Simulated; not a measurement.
**CdI2-type IrP₂**

Method: PBE, scalar-relativistic; no spin polarisation; PAW, 420 eV, 12×12×8 k-mesh, Gaussian smearing of 0.05 eV. The datasets are the program's generated set soft_2.

```yaml
crystal:
  lattice:
    - [3.31402, 0.00000, 0.00000]
    - [-1.65701, 2.87002, 0.00000]
    - [0.00000, 0.00000, 4.74610]
  atoms:
    - { symbol: Ir, position: [0.00000, 0.00000, 0.00000] }
    - { symbol: P, position: [0.33333, 0.66667, 0.31280] }
    - { symbol: P, position: [0.66667, 0.33333, 0.68720] }
```

This is a trial structure made by placing the elements on a prototype's sites, so it needn't be the stable form.

The geometry was relaxed with PBE and stays fixed; the gap of the first row includes a band path, the others are on their meshes. A negative pressure means that the level wants a smaller cell.

| level | k-mesh | gap (eV) | P (GPa) | rough cost (core-min) |
| --- | --- | --- | --- | --- |
| PBE | 12×12×8 | metal | 0.0 | – |
| PBEsol | 12×12×8 | metal | -5.7 | 0.11 |
| r²SCAN | 12×12×8, 500 eV | metal | -2.4 | 0.3 |

(1) And under PBE with spin–orbit coupling (12×12×8): gap, pressure?

(2) Give the gap and the pressure for LDA (12×12×8).

Answers:

(1) Gap zero (metallic), pressure 0.4 GPa; cost roughly 50 core-seconds.

(2) Gap zero (metallic), pressure -8.3 GPa; cost roughly 7 core-seconds.

**Why the levels differ.**

The pressures rise from LDA over PBEsol to PBE. The gradient terms favour an uneven density and so weaken the binding; PBEsol's are smaller than PBE's, and LDA has none.

The cell is a metal with an odd number of electrons, and spin polarisation wasn't tried.

Pressures are a third of the stress tensor's trace; costs are rough, on shared cores (Arm Neoverse V2).
